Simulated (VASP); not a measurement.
Runs of VASP 6.6.1 on VN. The cell holds a slab with vacuum, 12 atoms: a = 2.912 Å, b = 2.912 Å, c = 24.297 Å, α = 90.00°, β = 90.00°, γ = 90.00°. The cell was built by a generator and needn't be a form met in nature.

| task | cell | k mesh | mesh quality | gap on the mesh (eV) | largest force (eV/Å) | work function (eV) |
| --- | --- | --- | --- | --- | --- | --- |
| work function | as given | 13 × 13 × 1 | not flagged | none | - | 3.87 |
| work function | as given | 4 × 4 × 1 | coarse | none | 0.55 | (a) |
| work function | as given | 21 × 21 × 1 | not flagged | none | 0.04 | 3.87 |
| relaxation of the atoms | atoms relaxed | 13 × 13 × 1 | not flagged | none | - | - |

Alike in all rows: level PBE; potentials or basis VASP PAW PBE potentials, release 64 (V_sv, N); no spin polarisation; cutoff (eV) 520; smearing methfessel-paxton 0.1 eV.

Problem. Estimate the missing entries.

Solution. (a) 3.79.

Caveats: some runs use coarse meshes; the run has no spin polarisation.

A gap of «none» marks a metal or a gap under the smearing width.

Run times: 4 timed runs behind this took 47 s to 20 min of wall time each, on 4 MPI ranks of Intel Xeon 6975P-C (Granite Rapids). For example: PBE relaxation, 20 min. Launch command: `mpirun -np 4 vasp_std > vasp.out`. The hosts were shared with other jobs, which can slow a run.
